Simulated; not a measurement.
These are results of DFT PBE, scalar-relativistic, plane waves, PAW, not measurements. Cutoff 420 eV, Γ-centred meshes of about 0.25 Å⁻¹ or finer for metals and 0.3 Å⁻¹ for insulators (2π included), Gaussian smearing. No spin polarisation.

These relaxed cells of Pd3PtSe4 both derive from the rock-salt structure, more or less distorted, and differ in how Pd and Pt are arranged on its sites.

Cell 1.

```
CELL_PARAMETERS angstrom
5.28791 0.00000 0.00000
0.00000 5.28791 0.00000
0.00000 0.00000 5.28791
ATOMIC_POSITIONS crystal
Pd 0.00000 0.50000 0.50000
Pd 0.50000 0.00000 0.50000
Pd 0.50000 0.50000 0.00000
Pt 0.00000 0.00000 0.00000
Se 0.50000 0.00000 0.00000
Se 0.50000 0.50000 0.50000
Se 0.00000 0.00000 0.50000
Se 0.00000 0.50000 0.00000
```

Cell 2.

```
CELL_PARAMETERS angstrom
3.73743 0.00000 0.00000
0.00000 5.30889 0.00000
0.00000 0.00000 7.48308
ATOMIC_POSITIONS crystal
Pd 0.50000 0.50000 0.25122
Pd 0.00000 0.00000 0.50000
Pd 0.50000 0.50000 0.74877
Pt 0.00000 0.00000 0.00000
Se 0.00000 0.50000 0.50000
Se 0.50000 0.00000 0.76241
Se 0.00000 0.50000 0.00000
Se 0.50000 0.00000 0.23759
```

Q: Which ordering is lower in energy, and by how much?

A: Cell 2 (Pmmm) is lower; cell 1 (Pm-3m) lies 20 meV/atom higher. Cell 2, 18.6 Å³/atom, no gap on its mesh: Pd on a site of symmetry mm2 has 6 Se at 2.64–2.66 Å; Pd on a site of symmetry mmm has 6 Se at 2.65–2.71 Å; Pt is surrounded by 6 Se at 2.58–2.65 Å; Se on a site of symmetry mmm is surrounded by 6 Pd at 2.64–2.65 Å; 2 more sites not described. Cell 1, 18.5 Å³/atom, no gap on its mesh: around Pd lie 6 Se at 2.64 Å; Pt is surrounded by 6 Se at 2.64 Å; Se on a site of symmetry 4/mmm is surrounded by 2 Pt at 2.64 Å and 4 Pd at 2.64 Å; Se on a site of symmetry m-3m has 6 Pd at 2.64 Å. Another cell of the search lies lower still, by 159 meV/atom.

For metals, differences of a few meV/atom aren't resolved. Spin–orbit coupling, which can matter for Pt, is left out. Trial moments fell under 0.15 μB along the way in Pm-3m and Pmmm; another start might hold them. Cells relaxed within their symmetry can be saddle points. Other orderings may lie lower.

Wall-clock times, where recorded: PBE single point (4 runs, 8 atoms), 12 to 23 s each; PBE cell relaxation (3 runs, 8 to 16 atoms), 22 s to 4.1 min each. They ran on one thread of AMD EPYC 9R45 (Zen 5). Launch command: `dft run input.yaml --threads 1 --pin off --max-ram 2560MiB --backend cpu --events-out ev --progress --plain --runs-dir out`. Each time covers all that its run computed. The hosts were shared with other jobs. The program was a development build.
